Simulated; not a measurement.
**TlF: the crystal squeezed far**

The task here is to estimate one member of a computed series from the others.

Method: DFT LDA, with the methods named in each step.

1 further run of the same task is left out (it didn't finish). Runs told in other sessions of the task aren't counted.

## The structure to begin with

It takes space group Fm-3m (No. 225, cubic). Conventional cell: a = 4.604 Å, b = 4.604 Å, c = 4.604 Å, α = 90.00°, β = 90.00°, γ = 90.00°. Tl (site symmetry m-3m) is surrounded by 6 F at 2.30 Å. F (site symmetry m-3m) is surrounded by 6 Tl at 2.30 Å.

As a file:

```
Tl F
1.0
     0.00000    2.30212    2.30212
     2.30212    0.00000    2.30212
     2.30212    2.30212    0.00000
Tl F
1 1
Direct
  0.00000 0.00000 0.00000
  0.50000 0.50000 0.50000
```

Whether this phase is the stable one at these pressures isn't tested.

Atoms are numbered in the order of the input: Tl1, F2.

Set-up of the first run:

Input file input.yaml:

```yaml
crystal:
  lattice:
    - [0.0, 2.3021241113, 2.3021241113]
    - [2.3021241113, 0.0, 2.3021241113]
    - [2.3021241113, 2.3021241113, 0.0]
  atoms:
    - { symbol: Tl, position: [0.0, 0.0, 0.0] }
    - { symbol: F, position: [0.5, 0.5, 0.5] }
kpoints:
  mp_grid: { grid: [14, 14, 14] }
scf:
  occupations: { method: fermi_dirac, width: 0.05 }
hamiltonian:
  xc: lda
  pseudopotentials: { kind: paw }
output:
  forces: true
  stress: true
relax:
  f_tol: 0.005
  max_steps: 40
  cell: {}
```

The run is started by

```sh
$ dft run input.yaml --threads 1 --pin off --max-ram 2048MiB --backend cpu --events-out ev --progress --plain --runs-dir out
```

Steps of the session up to this table: Cell relaxed at zero pressure, PAW; Volume scaled by 1, PAW; Volume scaled by 0.88, PAW; Volume scaled by 0.78, PAW; Volume scaled by 0.68, PAW; Volume scaled by 0.68, PAW (core large); Volume scaled by 0.58, PAW; Volume scaled by 0.5, PAW; Volume scaled by 0.43, PAW; Volume scaled by 0.43, PAW (source dft).

One table of the session follows, with a row left open; its other results are not shown here.

| method | volume over the first | volume (Å³/atom) | pressure (GPa) | gap on the k mesh (eV) |
| --- | --- | --- | --- | --- |
| PAW | 1 | 19.768 | 0.01 | 1.58 |
| PAW | 0.88 | ? | ? | ? |
| PAW | 0.78 | 15.419 | 22.70 | 0.46 |
| PAW | 0.68 | 13.442 | 49.48 | 0.21 |
| PAW | 0.58 | 11.466 | 102.79 | 0.24 |
| PAW | 0.5 | 9.884 | 188.07 | 0.59 |
| PAW | 0.43 | 8.500 | 329.47 | 0.45 |
| PAW (core large) | 0.68 | 13.442 | 49.48 | 0.21 |
| PAW (source dft) | 0.43 | 8.500 | 328.97 | 0.45 |

Q: Estimate the row for PAW, 0.88 from the others.

As computed: volume (Å³/atom): 17.396; pressure (GPa): 8.62; gap on the k mesh (eV): 1.05. In the column «volume (Å³/atom)» it lies between PAW, 0.78 (15.419) and PAW, 1 (19.768).

Limits of these values: At pressures up to 329 GPa the PAW spheres may overlap and frozen cores may not hold, so those PAW values are rough without an all-electron check. Warnings in the runs' records: datasets by core.

Time and hardware: 10 timed runs behind this (inputs of 2 atoms) took 2.2 to 31 s of wall time each (median 3.1 s), on one thread of Arm Neoverse V1. The hosts were shared, and the program was a development build.
